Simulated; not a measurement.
Bands of GeF2

```
Ge F
1.0
     3.59296    0.00000    0.00000
    -1.79648    3.11159    0.00000
     0.00000    0.00000    5.05163
Ge F
1 2
Cartesian
  0.0000 0.0000 0.0000
  0.0000 2.0744 0.9767
  1.7965 1.0372 4.0749
```

Atoms are numbered in the order listed.

The structure comes from a relaxation in the same program, started in the CdI2 type, and has space group P-3m1. Whether it is a known phase or the ground state wasn't checked.

All numbers below come from an electronic-structure code, DFT, PBE, all-electron LAPW, scalar-relativistic.

Numerical set-up: a Γ-centred 16×16×9 k mesh, Fermi–Dirac smearing of 0.05 eV, basis error target 0.5 meV/atom, no spin polarisation.

Points in fractions of the reciprocal vectors of this cell: Γ (0, 0, 0), M (0.5, 0, 0), K (0.333, 0.333, 0), A (0, 0, 0.5), L (0.5, 0, 0.5), H (0.333, 0.333, 0.5). The path joins them by straight lines in the order Γ–M–K–Γ–A–L–H–A–L; legs that retrace an earlier one aren't tabulated. Energies are in eV from the top of the valence band.

Task: Metal or insulator at this level of theory?

Result: An insulator or semiconductor: gap 2.43 eV, indirect from H (0.333, 0.333, 0.5) to A (0, 0, 0.5).

Task: Tabulate bands 16 to 20, counted from the lowest band of the run, along the path.

Result: 
```
k (1/Å)  point  band 16  band 17  band 18  band 19  band 20
   0.00      Γ    -3.33    -2.53    -2.20     3.05     6.40
   0.14           -3.24    -2.52    -2.03     3.15     6.14
   0.29           -3.14    -2.51    -1.64     3.41     5.66
   0.43           -3.07    -2.52    -1.21     3.74     5.24
   0.58           -3.03    -2.56    -0.82     3.97     5.10
   0.72           -3.00    -2.63    -0.53     3.99     5.27
   0.87           -2.99    -2.70    -0.36     3.95     5.51
   1.01      M    -2.99    -2.74    -0.30     3.93     5.60
   1.09           -2.97    -2.73    -0.29     3.98     5.60
   1.18           -2.94    -2.72    -0.25     4.12     5.59
   1.26           -2.90    -2.71    -0.19     4.33     5.58
   1.34           -2.87    -2.71    -0.13     4.60     5.56
   1.43           -2.83    -2.72    -0.07     4.91     5.54
   1.51           -2.80    -2.73    -0.03     5.20     5.53
   1.59      K    -2.76    -2.76    -0.02     5.33     5.67
   1.76           -2.85    -2.70    -0.08     5.18     5.22
   1.93           -2.96    -2.63    -0.27     4.87     4.92
   2.09           -3.07    -2.58    -0.58     4.46     4.86
   2.26           -3.16    -2.53    -1.01     3.98     5.06
   2.43           -3.21    -2.51    -1.51     3.52     5.51
   2.59           -3.24    -2.52    -1.98     3.18     6.07
   2.76      Γ    -3.33    -2.53    -2.20     3.05     6.40
   2.85           -3.33    -2.57    -2.15     3.02     6.40
   2.94           -3.33    -2.65    -2.06     2.92     6.40
   3.02           -3.33    -2.73    -1.95     2.79     6.40
   3.11           -3.34    -2.81    -1.85     2.65     6.40
   3.20           -3.34    -2.86    -1.77     2.54     6.40
   3.29           -3.34    -2.90    -1.72     2.46     6.39
   3.38      A    -3.34    -2.91    -1.70     2.43     6.39
   3.52           -3.25    -2.85    -1.61     2.52     6.26
   3.67           -3.16    -2.76    -1.38     2.77     5.93
   3.81           -3.10    -2.70    -1.08     3.12     5.59
   3.96           -3.06    -2.69    -0.78     3.45     5.37
   4.10           -3.05    -2.72    -0.54     3.66     5.35
   4.25           -3.02    -2.76    -0.38     3.75     5.45
   4.39      L    -2.99    -2.78    -0.33     3.77     5.51
   4.47           -2.91    -2.77    -0.31     3.81     5.50
   4.56           -2.83    -2.73    -0.27     3.94     5.50
   4.64           -2.77    -2.69    -0.20     4.12     5.49
   4.72           -2.72    -2.66    -0.13     4.36     5.48
   4.81           -2.68    -2.64    -0.06     4.59     5.50
   4.89           -2.66    -2.63    -0.02     4.77     5.57
   4.97      H    -2.64    -2.64     0.00     4.83     5.74
   5.14           -2.69    -2.62    -0.07     4.66     5.39
   5.31           -2.78    -2.63    -0.27     4.30     5.21
   5.47           -2.89    -2.65    -0.57     3.83     5.23
   5.64           -3.00    -2.68    -0.92     3.33     5.45
   5.81           -3.11    -2.73    -1.29     2.88     5.82
   5.97           -3.23    -2.83    -1.58     2.55     6.22
   6.14      A    -3.34    -2.91    -1.70     2.43     6.39
```

Kohn–Sham gaps of semilocal functionals usually fall short of measured ones.

The run behind this (3 atoms in its input) took 1.7 min of wall time on one thread (processor not recorded). Launch command: `dft run input.yaml --threads 1 --pin off --max-ram 3072MiB --backend cpu --events-out ev --progress --plain --runs-dir out`. The program was a development build.
